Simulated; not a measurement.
Method: DFT PBE, scalar-relativistic, plane waves, PAW. Cutoff 420 eV, Γ-centred meshes of about 0.25 Å⁻¹ or finer for metals and 0.3 Å⁻¹ for insulators (2π included), Gaussian smearing. No spin polarisation.

All energies are static (0 K, no zero-point motion).

Two forms of Cs₃TlN₂ were relaxed alike.

A.

```cif
data_structure
_symmetry_space_group_name_H-M 'R-3m:H'
_symmetry_Int_Tables_number 166
_cell_length_a 10.9677
_cell_length_b 10.9677
_cell_length_c 13.5407
_cell_angle_alpha 90.000
_cell_angle_beta 90.000
_cell_angle_gamma 120.000
_cell_volume 1410.61
loop_
_atom_site_label
_atom_site_type_symbol
_atom_site_symmetry_multiplicity
_atom_site_Wyckoff_symbol
_atom_site_fract_x
_atom_site_fract_y
_atom_site_fract_z
_atom_site_occupancy
Cs1 Cs 9 d 0.83333 0.16667 0.16667 1
Tl1 Tl 3 a 0.00000 0.00000 0.00000 1
N1 N 6 c 0.33333 0.66667 0.20751 1
```

B.

```cif
data_structure
_symmetry_space_group_name_H-M 'C2/m'
_symmetry_Int_Tables_number 12
_cell_length_a 8.3475
_cell_length_b 12.5769
_cell_length_c 6.8193
_cell_angle_alpha 90.000
_cell_angle_beta 127.156
_cell_angle_gamma 90.000
_cell_volume 570.59
loop_
_atom_site_label
_atom_site_type_symbol
_atom_site_symmetry_multiplicity
_atom_site_Wyckoff_symbol
_atom_site_fract_x
_atom_site_fract_y
_atom_site_fract_z
_atom_site_occupancy
Cs1 Cs 4 f 0.25000 0.75000 0.50000 1
Cs2 Cs 2 a 0.00000 0.00000 0.00000 1
Tl1 Tl 2 b 0.50000 0.00000 0.00000 1
N1 N 4 i 0.08686 0.00000 0.57632 1
```

Question: Which form is favoured at zero pressure, and by what margin per atom?

Answer: A is lower, by 15 meV/atom. A has space group R-3m (No. 166), 78.4 Å³/atom and no gap on its mesh; B has space group C2/m (No. 12), 47.5 Å³/atom and no gap. Counting N atoms around Cs and Tl (those within 1.25 times the shortest such distance or 1.15 times the sum of covalent radii; a plus sign parts nearer from farther groups; the shortest distance is added where it is long for a bond; a slash parts the counts of unlike sites), A has Cs 8 from 5.1 Å, Tl 16 from 6.2 Å and B has Cs 2+2/4, Tl 2 from 2.9 Å. A holds N–N pairs as short as in free N₂ molecules (shortest 1.11 Å); B holds N–N pairs (shortest 1.17 Å). The lower one is the more open, so pressure narrows the difference. In A, Cs is surrounded by 2 Tl at 3.89 Å; around Tl lie 6 Cs at 3.89 Å; N is surrounded by 1 N at 1.11 Å. In B, Cs on a site of symmetry -1 has 2 N at 3.59 Å, 2 N at 4.04 Å, 2 Tl at 4.16 Å and 4 Cs at 4.16–4.17 Å; Tl has 2 N at 2.86 Å, 2 N at 4.02 Å and 6 Cs at 4.16–4.17 Å; N has 1 N at 1.17 Å, 1 Tl at 2.86 Å, 4 Cs at 3.38–3.59 Å, 1 Tl at 4.02 Å and 2 Cs at 4.04 Å; 1 more site not described. Both come from trial cells of a structure search.

The k mesh leaves some 4 meV/atom of noise in the energy of each metallic cell. These runs have no spin–orbit coupling, which can matter for Tl. A has imaginary phonons (to 50i cm⁻¹ on its k mesh, which matters in a metal), so it may be a saddle point. Other cells relaxed within their symmetry can be saddle points.

Wall times, where recorded: PBE cell relaxation (2 runs, 6 atoms), 47 s to 4.7 min each on one thread; PBE phonon run, 4.7 min on 3 threads. They ran on Intel Xeon 6975P-C (Granite Rapids). Launch command of the longest: `dft run input.yaml --threads 1 --pin off --max-ram 2560MiB --backend cpu --events-out ev --progress --plain --runs-dir out`. This isn't a like-for-like benchmark. The hosts were shared with other jobs. The program was a development build.
